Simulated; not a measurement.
The calculation used DFT PBE, scalar-relativistic, plane waves, PAW. Settings: cutoff 420 eV, Γ-centred meshes spaced at most about 0.3 Å⁻¹, and about 0.25 Å⁻¹ or finer for metals (2π included), Gaussian smearing. No spin polarisation in the final relaxations.

Temperature and zero-point effects are left out. All come from trial cells, and lower structures may exist.

Task: Order these relaxed structures of BPd₃ by energy, lowest first, with the energy over the lowest of them.
1.

```cif
data_structure
_symmetry_space_group_name_H-M 'Fm-3m'
_symmetry_Int_Tables_number 225
_cell_length_a 5.9829
_cell_length_b 5.9829
_cell_length_c 5.9829
_cell_angle_alpha 90.000
_cell_angle_beta 90.000
_cell_angle_gamma 90.000
_cell_volume 214.16
loop_
_atom_site_label
_atom_site_type_symbol
_atom_site_symmetry_multiplicity
_atom_site_Wyckoff_symbol
_atom_site_fract_x
_atom_site_fract_y
_atom_site_fract_z
_atom_site_occupancy
B1 B 4 a 0.00000 0.00000 0.00000 1
Pd1 Pd 8 c 0.25000 0.25000 0.75000 1
Pd2 Pd 4 b 0.50000 0.00000 0.00000 1
```

2.

```cif
data_structure
_symmetry_space_group_name_H-M 'P6/mmm'
_symmetry_Int_Tables_number 191
_cell_length_a 4.2665
_cell_length_b 4.2665
_cell_length_c 4.0024
_cell_angle_alpha 90.000
_cell_angle_beta 90.000
_cell_angle_gamma 120.000
_cell_volume 63.10
loop_
_atom_site_label
_atom_site_type_symbol
_atom_site_symmetry_multiplicity
_atom_site_Wyckoff_symbol
_atom_site_fract_x
_atom_site_fract_y
_atom_site_fract_z
_atom_site_occupancy
B1 B 1 a 0.00000 0.00000 0.00000 1
Pd1 Pd 1 b 0.00000 0.00000 0.50000 1
Pd2 Pd 2 c 0.33333 0.66667 0.00000 1
```

3.

```cif
data_structure
_symmetry_space_group_name_H-M 'Pm-3m'
_symmetry_Int_Tables_number 221
_cell_length_a 3.7706
_cell_length_b 3.7706
_cell_length_c 3.7706
_cell_angle_alpha 90.000
_cell_angle_beta 90.000
_cell_angle_gamma 90.000
_cell_volume 53.61
loop_
_atom_site_label
_atom_site_type_symbol
_atom_site_symmetry_multiplicity
_atom_site_Wyckoff_symbol
_atom_site_fract_x
_atom_site_fract_y
_atom_site_fract_z
_atom_site_occupancy
B1 B 1 a 0.00000 0.00000 0.00000 1
Pd1 Pd 3 c 0.50000 0.50000 0.00000 1
```

4.

```cif
data_structure
_symmetry_space_group_name_H-M 'P4/mmm'
_symmetry_Int_Tables_number 123
_cell_length_a 4.3271
_cell_length_b 4.3271
_cell_length_c 2.8818
_cell_angle_alpha 90.000
_cell_angle_beta 90.000
_cell_angle_gamma 90.000
_cell_volume 53.96
loop_
_atom_site_label
_atom_site_type_symbol
_atom_site_symmetry_multiplicity
_atom_site_Wyckoff_symbol
_atom_site_fract_x
_atom_site_fract_y
_atom_site_fract_z
_atom_site_occupancy
B1 B 1 a 0.00000 0.00000 0.00000 1
Pd1 Pd 1 c 0.50000 0.50000 0.00000 1
Pd2 Pd 2 e 0.50000 0.00000 0.50000 1
```

Result: 2 (0 meV/atom), 1 (49 meV/atom), 3 (60 meV/atom), 4 (88 meV/atom). Forms: 2 P6/mmm; 1 BiF3 (D0_3) type, Fm-3m; 3 Cu3Au (L1_2) type, Pm-3m; 4 B and Pd ordered on bcc sites, P4/mmm. Counting Pd atoms around B (those within 1.25 times the shortest such distance or 1.15 times the sum of covalent radii; a plus sign parts nearer from farther groups; the shortest distance is added where it is long for a bond): cell 2 has B 2+6; cell 1 has B 8+6; cell 3 has B 12 from 2.7 Å; cell 4 has B 8+4. Even the lowest lies +0.37 eV/atom against the elements.

For metals, differences of a few meV/atom aren't resolved. Cells relaxed within their symmetry can be saddle points. The part of the Crystallography Open Database at hand lists BPd3 in space group No. 62, which no cell shown has. Some types were kept out of the candidates beforehand, so the set may lack a known form.

Timing: 4 of the runs behind this (PBE cell relaxation; inputs of 4 atoms) took 65 s to 7.7 min of wall time each, on one thread of Intel Xeon at 2.5 GHz (Skylake/Cascade Lake). Launch command: `dft run input.yaml --threads 1 --pin off --max-ram 2560MiB --backend cpu --events-out ev --progress --plain --runs-dir out`. The hosts were shared, so the times are rough. The program was a development build.
